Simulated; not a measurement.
An input:

```yaml
crystal:
  lattice:
    - [5.8448597498, 0.0, 0.0]
    - [-2.9224298749, 5.0617970249, 0.0]
    - [0.0, 0.0, 19.1831511726]
  atoms:
    - { symbol: Cs, position: [1.0, 0.0, 1.0] }
    - { symbol: Cs, position: [1.0, 0.0, 0.5] }
    - { symbol: Cs, position: [0.3333333333, 0.6666666667, 0.25] }
    - { symbol: Cs, position: [0.6666666667, 0.3333333333, 0.75] }
hamiltonian:
  xc: rpbe
  pseudopotentials:
    kind: paw
    paw:
      Cs: "pseudopotentials/Cs.paw"
basis:
  ecutwfc: 420
  fft_grid_basis: typed
kpoints:
  mp_grid: { grid: [7, 7, 2], shift: [0, 0, 0] }
magnetization:
  spin_polarized: false
scf:
  occupations: { method: fermi_dirac, width: 0.1 }
  lower_state_search: "off"
output:
  stress: true
```

Terminal output

```
Engine: dft, x86_64-unknown-linux-gnu
Pseudopotentials: kind: paw
Pseudopotential: Cs, paw, valence charge 9, recommended cutoff 420 eV (normal) 
Functional definition: RPBE
  parameter kappa = 0.804
  parameter beta = 0.06672455060314922
  exchange = rpbe_x(kappa = kappa, mu = beta*pi^2/3)
  correlation = pbe_c(beta = beta)
Crystal: 4 atoms, lattice volume = 567.543 Å³
Basis set: ecut = 420 eV, 11093 PW (Γ)
Bands: 22, of which v1, the nominal top of the filled ones, is band 18 counted from 1 (17 counted from 0)
Symmetry: 24 space group operations
Space group: P63/mmc (ITA 194), of the structure as read, at distance tolerance 8.3e-5 Å
k-points: 16 of 98
Non-local potential: Cs, projectors of the file, l = 0: 3, l = 1: 2, l = 2: 2, l = 3: 2
PAW form: soft (Blöchl's): semilocal exchange-correlation on the pseudo side does not see the compensation charge
PAW frozen core: Cs, regenerated for the run's functional, and the local potential with it (the file was generated under x = pbe(κ = 0.804, μ = 0.2195149727645171), c = pbe(β = 0.06672455060314922))
PAW one-centre angular grid: Cs, 194 points (default); XC on 64 Gauss nodes
Initial density: superposition of atomic densities (neutral atoms: chi_scale 0, normalization atom), corrected by the library's trained network
Initial wavefunctions: pseudopotential atomic-orbital guess
Functional: x = rpbe, c = pbe(β = 0.06672455060314922)
SCF iter   1: F=—  HF=-22721.762868 eV  |F-HF|=—  |Δ(HF+E_count)|=         —  Δρ=9.66e-4  dr2=5.15e-3  ethr=1.77e-3  ⟨swp⟩=9.6  Hψ=4046  notcnv=0
automatic band count: the SCF goes on with 26 bands, as 22 were too few: the levels above may hold too much charge
SCF iter   2: F=—  HF=-22721.767361 eV  |F-HF|=—  |Δ(HF+E_count)|=   4.49e-3  Δρ=5.82e-4  dr2=2.62e-3  ethr=1.43e-5  ⟨swp⟩=2.4  Hψ=823  notcnv=0
SCF iter   3: F=—  HF=-22721.770588 eV  |F-HF|=—  |Δ(HF+E_count)|=   3.23e-3  Δρ=1.33e-4  dr2=4.54e-4  ethr=7.27e-6  ⟨swp⟩=2.9  Hψ=769  notcnv=0
SCF iter   4: F=—  HF=-22721.770845 eV  |F-HF|=—  |Δ(HF+E_count)|=   2.57e-4  Δρ=6.79e-5  dr2=8.09e-5  ethr=1.26e-6  ⟨swp⟩=1.9  Hψ=457  notcnv=0
SCF iter   5: F=—  HF=-22721.770929 eV  |F-HF|=—  |Δ(HF+E_count)|=   8.42e-5  Δρ=1.62e-5  dr2=4.76e-6  ethr=2.25e-7  ⟨swp⟩=2.0  Hψ=522  notcnv=0
SCF iter   6: F=—  HF=-22721.770933 eV  |F-HF|=—  |Δ(HF+E_count)|=   4.25e-6  Δρ=5.65e-6  dr2=5.43e-7  ethr=1.32e-8  ⟨swp⟩=2.4  Hψ=758  notcnv=0
SCF iter   7: F=-22721.770934 eV  HF=-22721.770934 eV  |F-HF|=3.73e-8  |Δ(HF+E_count)|=   6.17e-7  Δρ=2.00e-6  dr2=7.96e-8  ethr=2.78e-10  ⟨swp⟩=5.6  Hψ=1469  notcnv=0
SCF 1 converged in 7 iterations: F = -22721.770934 eV  dr2 = 7.96e-8
SCF converged after 7 iterations
Free energy (F): -22721.770934 eV
Harris-Foulkes:  -22721.770934 eV  (|F-HF|=3.73e-8)
Internal energy: -22721.608352 eV  (E = F + TS)
E sigma→0 (E₀):  -22721.689643 eV
Entropy (-TS):   -0.162582 eV (-40.645 meV/atom)
Fermi energy:    1.544774 eV
--- Per-component energies (eV) ---
  E_band       = -398.867314
  E_kinetic    = 562.402156
  E_local      = -1727.386202  (includes V_loc(G=0)·N_el)
  E_nonlocal   = 118.423419
  E_hartree    = 612.854724
  E_xc         = -693.239306
  E_vxc        = -497.341317  (∫ρ·V_xc dr)
  E_paw        = -20302.686076  (= ΣΔE_a)
  E_vpaw       = -80.668973  (= ΣTr[D̂ρ^β])
  E_aug_tail   = -0.000006  (compensation charges beyond the density's cutoff)
  E_ewald      = -1291.766267
  E_core_change = -0.210795  (= ΣΔE_core)
  E_smearing   = -0.162582  (= −TS)
  E_closure    = 0.000000  (closes the sum)
  Σ components = -22721.770934   (vs F -22721.770934, Δ=0.00e0)
--- Stress (GPa, compression-positive) ---
       -0.101148       0.000000       0.000000
        0.000000      -0.101148       0.000000
        0.000000       0.000000      -0.097392
  P = ⅓ Tr σ = -0.0999 GPa (-0.999 kbar)
```

The RPBE equation of state behind this (4 atoms in its input) took 6 s (wall time) on 2 threads of Intel Xeon 6975P-C (Granite Rapids). The host was shared, and the program was a development build.
